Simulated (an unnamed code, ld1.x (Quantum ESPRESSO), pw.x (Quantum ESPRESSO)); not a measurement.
## Equation-of-state test of one TM potential (P (Z = 15))

| Property | Result |
| --- | --- |
| Element | phosphorus (P) |
| Generator | ld1.x (Quantum ESPRESSO) 7.5 |
| Type | norm-conserving Troullier–Martins (Kleinman–Bylander form) |
| Functional | PBE |
| Relativity | scalar-relativistic |
| Frozen core | [Ne] |
| Valence charge | 5 |
| Reference configuration | 3s2 3p3 |
| Partial waves | 3p (bound): rc 1.95 bohr; 3s (bound): rc 1.75 bohr |
| Local potential | the s channel |
| Core correction | Bessel-smoothed model core inside 1.20 bohr |

Crystal test: fcc P in pw.x 7.5, no spin, 14³ k-points, Fermi–Dirac smearing 0.01 Ry, cutoffs 55/220 Ry. The reference is all-electron LAPW (unnamed code) with the same functional, mesh and smearing; V0 and B0 come from Birch–Murnaghan fits to the pressures at five volumes. Errors are pseudo minus all-electron; Δ is the rms difference of the E(V) curves that follow from these fits, minima aligned, over ±6 % about the mean V0. Mesh and smearing are coarse, so the numbers serve the comparison and aren't converged zero-temperature values; the lattice is a test structure that the element need not adopt.

All-electron: a0 = 3.878 Å (V0 = 14.58 Å³/atom), B0 = 88.9 GPa.

How far does the potential miss the all-electron equation of state?

mean pressure error (GPa): +11.84. The pressure does not cross zero within the volumes sampled, so no fit is given. This is a poor potential for the solid.

| V (Å³/atom) | P all-electron (GPa) | P pseudo (GPa) |
| --- | --- | --- |
| 14.029 | 3.66 | 17.84 |
| 14.398 | 1.11 | 14.01 |
| 14.767 | -1.13 | 10.60 |
| 15.136 | -3.12 | 7.55 |
| 15.505 | -4.89 | 4.82 |

At the middle volume, how do free energy and pressure move when the wave cutoff is lowered (ecutrho kept at four times it)?

```
cutoff (Ry)  shift of F (meV/atom)  shift of P (GPa)
         25                 +114.3             -0.73
         33                  +52.8             -1.77
         44                   +5.0             -0.49
```

The run at the middle volume (104 k-points, 6 iterations) took about 5 s on one core of a shared host (Intel(R) Xeon(R) Platinum 8488C, 96 threads, 744 GiB, load 70).
